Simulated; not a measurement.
Input

```yaml
crystal:
  lattice:
    - [0.0, 2.5689904369, 2.5689904369]
    - [2.5689904369, 0.0, 2.5689904369]
    - [2.5689904369, 2.5689904369, 0.0]
  atoms:
    - { symbol: Bi, position: [0.0, 0.0, 0.0] }
hamiltonian:
  xc: r2scan
  pseudopotentials:
    kind: paw
    paw:
      Bi: "pseudopotentials/Bi.paw"
basis:
  ecutwfc: 500
  fft_grid_basis: typed
kpoints:
  mp_grid: { grid: [12, 12, 12], shift: [0, 0, 0] }
magnetization:
  spin_polarized: false
scf:
  occupations: { method: fermi_dirac, width: 0.1 }
  lower_state_search: "off"
output:
  stress: true
```

Terminal output

```
Engine: dft, x86_64-unknown-linux-gnu
Pseudopotentials: kind: paw
Pseudopotential: Bi, paw, valence charge 15, recommended cutoff 500 eV (meta_gga) 
Functional definition: r2SCAN
  parameter k0 = 0.174
  parameter k1 = 0.065
  parameter a1 = 4.9479
  exchange = r2scan_x(k0 = k0, k1 = k1, a1 = a1)
  correlation = r2scan_c
Crystal: 1 atoms, lattice volume = 33.909 Å³
Basis set: ecut = 500 eV, 869 PW (Γ), exchange–correlation on 108×108×108 points (64 copies of the dense FFT grid, shifted against one another)
Bands: 12, of which v1, the nominal top of the filled ones, is band 8 counted from 1 (7 counted from 0)
Symmetry: 48 space group operations
Space group: Fm-3m (ITA 225), of the structure as read, at distance tolerance 3.2e-5 Å
k-points: 72 of 1728
Non-local potential: Bi, projectors of the file, l = 0: 2, l = 1: 2, l = 2: 2, l = 3: 2
PAW form: soft (Blöchl's): semilocal exchange-correlation on the pseudo side does not see the compensation charge
PAW frozen core: Bi, regenerated for the run's functional (the file was generated under x = pbe(κ = 0.804, μ = 0.2195149727645171), c = pbe(β = 0.06672455060314922))
PAW one-centre angular grid: Bi, 590 points (default); XC on 160 Gauss nodes
Initial density: superposition of atomic densities (neutral atoms: chi_scale 0, normalization atom), corrected by the library's trained network
Initial wavefunctions: pseudopotential atomic-orbital guess
Functional: x = r2scan, c = r2scan; τ floored in thin density (d = 2e-4 eV/Å³)
SCF iter   1: F=-12410.730915 eV  HF=-12410.729781 eV  |F-HF|=1.13e-3  |Δ(HF+E_count)|=         —  Δρ=3.22e-3  dr2=2.47e-3  dr2_τ=3.53e-4  ethr=1.77e-3  ⟨swp⟩=5.6  Hψ=5496  notcnv=0
SCF iter   2: F=-12410.731959 eV  HF=-12410.731775 eV  |F-HF|=1.83e-4  |Δ(HF+E_count)|=   1.99e-3  Δρ=1.61e-3  dr2=7.28e-4  dr2_τ=4.29e-5  ethr=1.65e-5  ⟨swp⟩=2.2  Hψ=2197  notcnv=0
SCF iter   3: F=-12410.732205 eV  HF=-12410.732177 eV  |F-HF|=2.79e-5  |Δ(HF+E_count)|=   4.02e-4  Δρ=2.22e-4  dr2=1.84e-5  dr2_τ=1.06e-6  ethr=4.85e-6  ⟨swp⟩=2.7  Hψ=1692  notcnv=0
SCF iter   4: F=-12410.732233 eV  HF=-12410.732232 eV  |F-HF|=7.26e-7  |Δ(HF+E_count)|=   5.52e-5  Δρ=4.22e-5  dr2=6.77e-7  dr2_τ=3.51e-8  ethr=1.23e-7  ⟨swp⟩=3.0  Hψ=1453  notcnv=0
iter 5 did not close the SCF: its close was put off for the readings that it lacked (scf_convergence_deferred on its scf_iter line)
SCF iter   5: F=-12410.732233 eV  HF=-12410.732233 eV  |F-HF|=3.00e-8  |Δ(HF+E_count)|=   9.00e-7  Δρ=1.13e-5  dr2=2.95e-8  dr2_τ=1.29e-9  ethr=4.52e-9  ⟨swp⟩=2.0  Hψ=1026  notcnv=0
SCF iter   6: F=-12410.732233 eV  HF=-12410.732233 eV  |F-HF|=1.62e-10  |Δ(HF+E_count)|=   4.19e-8  Δρ=2.15e-6  dr2=8.39e-10  dr2_τ=2.92e-11  ethr=1.97e-10  ⟨swp⟩=2.8  Hψ=3304  notcnv=0
SCF 1 converged in 6 iterations: F = -12410.732233 eV  dr2 = 8.39e-10
SCF converged after 6 iterations
Free energy (F): -12410.732233 eV
Harris-Foulkes:  -12410.732233 eV  (|F-HF|=1.62e-10)
Internal energy: -12410.707992 eV  (E = F + TS)
E sigma→0 (E₀):  -12410.720113 eV
Entropy (-TS):   -0.024242 eV (-24.242 meV/atom)
Fermi energy:    10.455825 eV
--- Per-component energies (eV) ---
  E_band       = -111.347505
  E_kinetic    = 299.617118
  E_local      = -1464.689810  (includes V_loc(G=0)·N_el)
  E_nonlocal   = 561.286033
  E_hartree    = 466.403241
  E_xc         = -140.014128
  E_vxc        = -155.491928  (∫ρ·V_xc dr)
  E_paw        = -10688.619082  (= ΣΔE_a)
  E_vpaw       = -295.798226  (= ΣTr[D̂ρ^β])
  E_aug_tail   = -0.000281  (compensation charges beyond the density's cutoff)
  E_vtau       = 10.923902  (kinetic-family band-sum trace: ∫τ·v_τ [+ j·A + Jᵃ·Aᵃ] dr)
  E_ewald      = -1445.566630
  E_core_change = 0.875547  (= ΣΔE_core)
  E_smearing   = -0.024242  (= −TS)
  E_closure    = -0.000000  (closes the sum)
  Σ components = -12410.732233   (vs F -12410.732233, Δ=0.00e0)
--- Stress (GPa, compression-positive) ---
       -3.694603       0.000000      -0.000000
        0.000000      -3.694603       0.000000
       -0.000000       0.000000      -3.694603
  P = ⅓ Tr σ = -3.6946 GPa (-36.946 kbar)
```

Command:

```sh
dft run input.yaml --threads 1 --pin off --max-ram 3584MiB --backend cpu --events-out ev --progress --plain --runs-dir out
```

On 1 thread of Intel(R) Xeon(R) Platinum 8259CL CPU @ 2.50GHz (Skylake/Cascade Lake) (shared host) this took about 6.9 s of wall time and 6.8 s of CPU time.
